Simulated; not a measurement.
CsCl-type BaO

Level of theory: DFT, PBEsol, scalar-relativistic, no spin polarisation; plane waves to 420 eV with PAW datasets, Γ-centred 10×10×10 mesh, 0.05 eV Gaussian smearing. The datasets are the program's generated set soft_2.

```cif
data_structure
_symmetry_space_group_name_H-M 'Pm-3m'
_symmetry_Int_Tables_number 221
_cell_length_a 3.2756
_cell_length_b 3.2756
_cell_length_c 3.2756
_cell_angle_alpha 90.000
_cell_angle_beta 90.000
_cell_angle_gamma 90.000
_cell_volume 35.15
loop_
_atom_site_label
_atom_site_type_symbol
_atom_site_symmetry_multiplicity
_atom_site_Wyckoff_symbol
_atom_site_fract_x
_atom_site_fract_y
_atom_site_fract_z
_atom_site_occupancy
Ba1 Ba 1 a 0.00000 0.00000 0.00000 1
O1 O 1 b 0.50000 0.50000 0.50000 1
```

This is a trial structure: the heavier alkaline earths' oxides and chalcogenides take the rock-salt structure.

The run used a cell of 2 atoms; the mesh refers to it.

```json
{"Volume": "17.57 Å³/atom", "Band gap": "1.75 eV", "Smallest direct gap": "1.75 eV", "Bulk modulus (Birch–Murnaghan)": "88 GPa", "Pressure derivative B0′": "4.8", "Shear modulus (Hill)": "25 GPa", "Young's modulus": "68 GPa", "Poisson's ratio": "0.37", "Elastically stable": "barely (least eigenvalue 0.9 GPa), so the shear moduli are uncertain"}
```

Q: What does PBEsol give for the formation energy from the elements (0 K, uncorrected)?

A: -2.34 eV/atom.

Formal charges Ba²⁺, O²⁻ balance and leave closed shells on every ion, so a band insulator is expected, and the gap is 1.75 eV.

Shannon's ionic radii give a check on the bond lengths: Ba²⁺ with 8 neighbours 1.42 Å + O²⁻ 1.42 Å = 2.84 Å against a computed mean of 2.84 Å. Sums and bonds agree within 3 %, so ion sizes set the bond lengths.

Semilocal functionals underestimate band gaps, commonly by a third or more. No spin–orbit coupling, a notable omission for heavy elements.

Wall times with 2 atoms in the input, where recorded: PBEsol single point (5 runs), 0.92 to 2.9 s each; PBEsol elastic-constant run, 8.3 s. They ran on 4 threads (processor not recorded). Each time covers all that its run computed. The program was a development build.
